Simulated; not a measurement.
All numbers below come from DFT PBE, scalar-relativistic, plane waves, PAW. Settings: cutoff 420 eV, Γ-centred meshes spaced at most about 0.3 Å⁻¹, and about 0.25 Å⁻¹ or finer for metals (2π included), Gaussian smearing. No spin polarisation in the final relaxations.

These are static total energies at zero pressure. All come from trial cells, and lower structures may exist.

**Question.** These unrelaxed guesses for Cu₃Sn₂ are each relaxed within their symmetry. Order them by the energy at which they end, lowest first.
A.

```
Cu Sn
1.0
     2.99508    0.00000    0.00000
    -1.49754    2.59381    0.00000
     0.00000    0.00000   24.32089
Cu Sn
6 4
Direct
  0.33333 0.66667 0.40000
  0.33333 0.66667 0.60000
  0.66667 0.33333 0.10000
  0.66667 0.33333 0.30000
  0.66667 0.33333 0.70000
  0.66667 0.33333 0.90000
  0.33333 0.66667 0.00000
  0.33333 0.66667 0.20000
  0.33333 0.66667 0.80000
  0.66667 0.33333 0.50000
```

B.

```
Cu Sn
1.0
     0.00000    2.28341   10.17012
     2.03402    0.00000   10.17012
     2.03402    2.28341    0.00000
Cu Sn
3 2
Direct
  0.10000 0.10000 0.90000
  0.50000 0.50000 0.50000
  0.90000 0.90000 0.10000
  0.70000 0.70000 0.30000
  0.30000 0.30000 0.70000
```

C.

```
Cu Sn
1.0
     3.00221    0.00000    0.00000
    -1.50110    2.59999    0.00000
     0.00000    0.00000   24.20551
Cu Sn
6 4
Direct
  0.33333 0.66667 0.70000
  0.33333 0.66667 0.30000
  0.66667 0.33333 0.80000
  0.66667 0.33333 0.20000
  0.66667 0.33333 0.40000
  0.66667 0.33333 0.60000
  0.33333 0.66667 0.90000
  0.33333 0.66667 0.10000
  0.33333 0.66667 0.50000
  0.66667 0.33333 0.00000
```

**Answer.** B (ends in I4/mmm, 0 meV/atom), C (ends in P-6m2, 141 meV/atom), A (ends in P-6m2, 168 meV/atom). Even the lowest end lies +0.08 eV/atom against the elements.

Cells relaxed within their symmetry can be saddle points. Some candidate types were left out of the draw beforehand, so a known form may be missing.

Run times: 3 of the runs behind this (PBE cell relaxation; inputs of 5 to 10 atoms) needed 18 to 29 min of wall time each, on one thread of Intel Xeon at 2.5 GHz (Skylake/Cascade Lake). Launch command: `dft run input.yaml --threads 1 --pin off --max-ram 2560MiB --backend cpu --events-out ev --progress --plain --runs-dir out`. The hosts were shared, and the program was a development build.
